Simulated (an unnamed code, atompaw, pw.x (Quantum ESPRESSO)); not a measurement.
## From atom to crystal: PAW (atompaw) potential for Ta (Z = 73)

tantalum (Ta), PAW, made with atompaw 4.2.0.5 (PBEsol, scalar-relativistic). Core [Kr] 4d10 4f14, reference 5s2 5p6 5d3 6s2 6p0. Waves: 5s (bound): rc 2.00 bohr; 6s (bound): rc 2.90 bohr; 5p (bound): rc 2.15 bohr; 6p (bound, empty): rc 2.60 bohr; 5d (bound): rc 2.90 bohr; 5d channel at 2.9 Ry: rc 2.90 bohr. Local part: bessel scheme, radius 2.25 bohr. Core correction: smooth core density matched at 2.35 bohr. Augmentation charge: besselshape compensation charge, radius 2.15 bohr; PAW radius 2.90 bohr; waves and projectors: custom polynom gramschmidtortho.

Atomic tests: cutoffs needed: 25 Ry and 35 Ry (the cutoffs (Ry, on a coarse ladder) from which the occupation-weighted sum of valence levels, in a spherical-Bessel basis at the reference potential, stays within 10 and 1 mRy of its value at 400 Ry); ghost test: no extra level below or beside the all-electron valence levels (s, p, d, f tested) (spherical-Bessel basis up to 400 Ry, 20 bohr box); lowest eigenvalue of the overlap operator: 0.47 (s channel).

Crystal test: diamond Ta in pw.x 7.5, no spin, 8³ k-points, Fermi–Dirac smearing 0.01 Ry, cutoffs 45/450 Ry. The reference is all-electron LAPW (unnamed code) with the same functional, mesh and smearing; V0 and B0 come from Birch–Murnaghan fits to the pressures at five volumes. Errors are pseudo minus all-electron; Δ is the rms difference of the E(V) curves that follow from these fits, minima aligned, over ±6 % about the mean V0. Mesh and smearing are coarse, so the numbers serve the comparison and aren't converged zero-temperature values; the lattice is a test structure that the element need not adopt.

```
V (Å³/atom)  P all-electron (GPa)  P pseudo (GPa)
     25.755                  4.05            9.85
     26.432                  1.87            7.04
     27.110                 -0.09            4.53
     27.788                 -1.84            2.29
     28.465                 -3.42            0.29
```

All-electron: a0 = 6.006 Å (V0 = 27.08 Å³/atom), B0 = 74.4 GPa.

Pseudopotential: mean pressure error (GPa): +4.69. The pressure does not cross zero within the volumes sampled, so no fit is given. The largest radius (2.90 bohr) exceeds half the bond length (2.46 bohr), so the spheres overlap, which is one possible source of error among others. This is a poor potential for the solid.

Problem. At the middle volume, how do free energy and pressure move when the wave cutoff is lowered (ecutrho held at 450 Ry)?

Solution.

```csv
cutoff (Ry),shift of F (meV/atom),shift of P (GPa)
20,+178.8,-0.91
27,+46.6,-1.12
36,+5.9,+0.08
```

The run at the middle volume (29 k-points, 9 iterations) took about 20 s on one core of a shared host (Intel(R) Xeon(R) 6975P-C, 192 threads, 378 GiB, load 60).
